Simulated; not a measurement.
# CrN, settings compared

Launch command:

```bash
dft run input.yaml --threads 1 --pin off --max-ram 2560MiB --backend cpu --events-out ev --progress --plain --runs-dir out
```

Input:

```yaml
crystal:
  lattice:
    - [4.06754518, 2.03377259, 2.03377259]
    - [2.03377259, 4.06754518, 2.03377259]
    - [2.03377259, 2.03377259, 4.06754518]
  atoms:
    - { symbol: Cr, position: [0.0, 0.0, 0.0], spin: 2.3 }
    - { symbol: Cr, position: [0.5, 0.5, 0.5], spin: -2.3 }
    - { symbol: "N", position: [0.25, 0.25, 0.25] }
    - { symbol: "N", position: [0.75, 0.75, 0.75] }
kpoints:
  mp_grid: { grid: [7, 7, 7], shift: [0, 0, 0] }
magnetization:
  spin_polarized: true
scf:
  occupations: { method: fermi_dirac, width: 0.0333 }
hamiltonian:
  pseudopotentials: { kind: paw }
  xc: r2scan
basis:
  ecutwfc: 500
output:
  forces: true
  stress: true
  eigenvalues: true
```

Origin of the cell: a known structure type with other elements, at an estimated volume, so it need not be a known compound.

Output of this run (shortened):

```
basis.fft_grid_basis auto: the FFT boxes are laid along the combinations [[1, 0, -1], [0, 1, -1], [0, 0, 1]] of the cell's own vectors, 2.876, 2.876 and 4.982 Å long. The dense box has 24×24×40 points. […]
Pseudopotentials: kind: paw
Pseudopotential: Cr, paw, valence charge 14, recommended cutoff 500 eV (meta_gga), Cr.paw
Pseudopotential: N, paw, valence charge 5, recommended cutoff 500 eV (meta_gga), N.paw
Functional definition: r2SCAN
  exchange = r2scan_x(k0 = k0, k1 = k1, a1 = a1)
  correlation = r2scan_c
Crystal: 4 atoms, lattice volume = 33.649 Å³
Basis set: ecut = 500 eV, 845 PW (Γ), FFT grids on a1−a3, a2−a3, a3, exchange–correlation on 96×96×160 points (64 copies of the dense FFT grid, shifted against one another)
Bands: 26, of which v1, the nominal top of the filled ones, is band 19 counted from 1 (18 counted from 0)
Symmetry: 12 space group operations
[… 11 lines left out …]
Starting moments: Σ|m| = 4.6 μB on 2 of 4 sites
Starting magnetic order: antiferromagnet; a translation exchanges its spin sublattices: spin-degenerate at every k-point
Functional: x = r2scan, c = r2scan; τ floored in thin density (d = 2e-4 eV/Å³)
SCF iter   1: F=—  HF=-7539.678618 eV  Δρ=9.00e-2  dr2=9.81e0  dr2_τ=2.55e-1  dr2_m=3.48e-1  M=0.000 μB ∫|m|=4.506 μB
SCF iter   2: F=—  HF=-7538.316697 eV  Δρ=6.00e-2  dr2=2.81e0  dr2_τ=2.94e-2  dr2_m=4.88e-1  M=0.000 μB ∫|m|=4.843 μB  defer=64  κ⁻¹=1.0e0(r=1)
SCF iter   3: F=—  HF=-7537.875220 eV  Δρ=4.02e-2  dr2=1.45e-1  dr2_τ=2.35e-2  dr2_m=3.83e-1  M=0.000 μB ∫|m|=5.161 μB  defer=73  κ⁻¹=4.8e-2(r=2)
SCF iter   4: F=—  HF=-7538.472952 eV  Δρ=3.68e-2  dr2=8.43e-2  dr2_τ=1.33e-2  dr2_m=3.79e-1  M=0.000 μB ∫|m|=5.519 μB  defer=76
SCF iter   5: F=—  HF=-7538.337011 eV  Δρ=1.70e-2  dr2=3.65e-1  dr2_τ=6.17e-3  dr2_m=6.49e-3  M=0.000 μB ∫|m|=5.580 μB  defer=76
[… 2 lines left out …]
SCF iter   8: F=—  HF=-7538.286012 eV  Δρ=8.09e-4  dr2=1.62e-4  dr2_τ=1.05e-5  dr2_m=1.50e-4  M=0.000 μB ∫|m|=5.556 μB  defer=73  κ⁻¹=1.8e-4(r=3)
SCF iter   9: F=—  HF=-7538.286258 eV  Δρ=3.48e-4  dr2=2.77e-5  dr2_τ=1.71e-6  dr2_m=2.88e-5  M=0.000 μB ∫|m|=5.557 μB  defer=73  κ⁻¹=2.9e-5(r=4)
SCF iter  10: F=—  HF=-7538.286313 eV  Δρ=4.42e-5  dr2=1.58e-7  dr2_τ=2.16e-8  dr2_m=4.82e-7  M=0.000 μB ∫|m|=5.557 μB  defer=73  κ⁻¹=1.4e-7(r=5)
SCF iter  11: F=—  HF=-7538.286314 eV  Δρ=2.82e-5  dr2=1.15e-7  dr2_τ=6.01e-9  dr2_m=2.03e-7  M=0.000 μB ∫|m|=5.557 μB  defer=73  κ⁻¹=1.2e-7(r=6)
SCF iter  12: F=-7538.286314 eV  HF=-7538.286314 eV  Δρ=8.14e-6  dr2=5.64e-8  dr2_τ=9.50e-10  dr2_m=9.36e-9  M=0.000 μB ∫|m|=5.556 μB
SCF 1 converged in 12 iterations: F = -7538.286314 eV  dr2 = 5.64e-8
this state was not tested for a lower state beside it, because the mixer in use, unlike msr1, does not test its closes by its own steps (another_mixer; see scf.mixing.algorithm and scf.lower_state_search)
SCF converged after 12 iterations
Magnetization: 0.0000 μB (19.0000 up, 19.0000 down)
Absolute magnetization: 5.5534 μB (∫|ρ↑−ρ↓|, with the PAW one-centre terms)
Spin contamination: 2.7117 ħ² per cell (⟨S²⟩ above its minimum at these occupations)
Per-site moments (μB) at R_I (Å): [(2.296511, 0.838931), (-2.296511, 0.838931), (-1.286e-17, 0.838931), (-1.362e-17, 0.838931)]
Free energy (F): -7538.286314 eV
Harris-Foulkes:  -7538.286314 eV  (|F-HF|=3.06e-8)
Internal energy: -7538.285968 eV  (E = F + TS)
E sigma→0 (E₀):  -7538.286141 eV
Entropy (-TS):   -0.000347 eV (-0.087 meV/atom)
Fermi energy:    18.137572 eV
--- Per-component energies (eV) ---
  E_band       = -283.831503
  E_kinetic    = 955.391433
  E_local      = -2693.409647  (includes V_loc(G=0)·N_el)
  E_nonlocal   = 255.023078
  E_hartree    = 1136.869279
  E_xc         = -396.599266
  E_vxc        = -570.819952  (∫ρ·V_xc dr)
  E_paw        = -2667.811372  (= ΣΔE_a)
  E_vpaw       = -537.944151  (= ΣTr[D̂ρ^β])
  E_aug_tail   = 0.000419  (compensation charges beyond the density's cutoff)
  E_vtau       = 34.198450  (kinetic-family band-sum trace: ∫τ·v_τ [+ j·A + Jᵃ·Aᵃ] dr)
  E_ewald      = -4127.146107
  E_core_change = -0.603784  (= ΣΔE_core)
[… 3 lines left out …]
--- Forces (eV/Å), atoms counted from 1 ---
  atom   1  Cr    -0.000000    -0.000000    -0.000000
  atom   2  Cr     0.000000    -0.000000    -0.000000
  atom   3  N     -0.000000    -0.000000    -0.000000
  atom   4  N      0.000000     0.000000     0.000000
  max |Σ_I F_I| component: 0.0 eV/Å
--- Stress (GPa, compression-positive) ---
       20.148603      -6.943865      -6.943865
       -6.943865      20.148603      -6.943865
       -6.943865      -6.943865      20.148603
  P = ⅓ Tr σ = 20.1486 GPa (201.486 kbar)
```

The same input was run again with these changes:

1. `scf.eigensolver.kind` default → davidson; `hamiltonian.hubbard` default → { sites: [{ species: Cr, l: d, u_eff: 3.0 }], double_counting: amf }
2. `scf.mixing.algorithm` default → msr1; `scf.mixing.beta` default → 0.9; `hamiltonian.hubbard` default → { sites: [{ species: Cr, l: d, u_eff: 5.0 }], double_counting: fll }
3. `scf.occupations.width` 0.0333 → 0.025; `basis.xc_grid` default → 1; `hamiltonian.pseudopotentials` { kind: paw } → { kind: paw, source: jth }
4. `scf.mixing.algorithm` default → msr1; `scf.mixing.beta` default → 0.2; `scf.mixing.ndim` default → 8; `hamiltonian.pseudopotentials` { kind: paw } → { kind: nc, accuracy: standard }; `kpoints.mp_grid.shift` [0, 0, 0] → [0.5, 0.5, 0.5]

```
 run        end  SCF iterations  P (GPa)  max force component (eV/Å)  moment (μB)  ΔE(σ→0) (meV/atom)
base  converged              12    20.15                       0.000         0.00                   0
   1  converged              16    23.84                       0.000         0.00                   –
   2  converged              12    35.95                       0.000         0.00                   –
   3  converged              15    24.85                       0.000         0.00                   –
   4  converged              12    -0.13                       0.000         0.00                   –
```

Energies are compared only where functional, datasets, charge and starting cell are the same.

Caveats of the base run: one start, so the magnetic state may not be the lowest.

Run 3: the cutoff lies below the datasets' advice.
Run 4: the cutoff lies below the datasets' advice; the norm-conserving files were made for PBE, not for this functional.

Time of the base run: 11 s on 1 thread of Arm Neoverse V2, with other jobs on the host, peak memory 0.47 GiB, from the program's own first density.
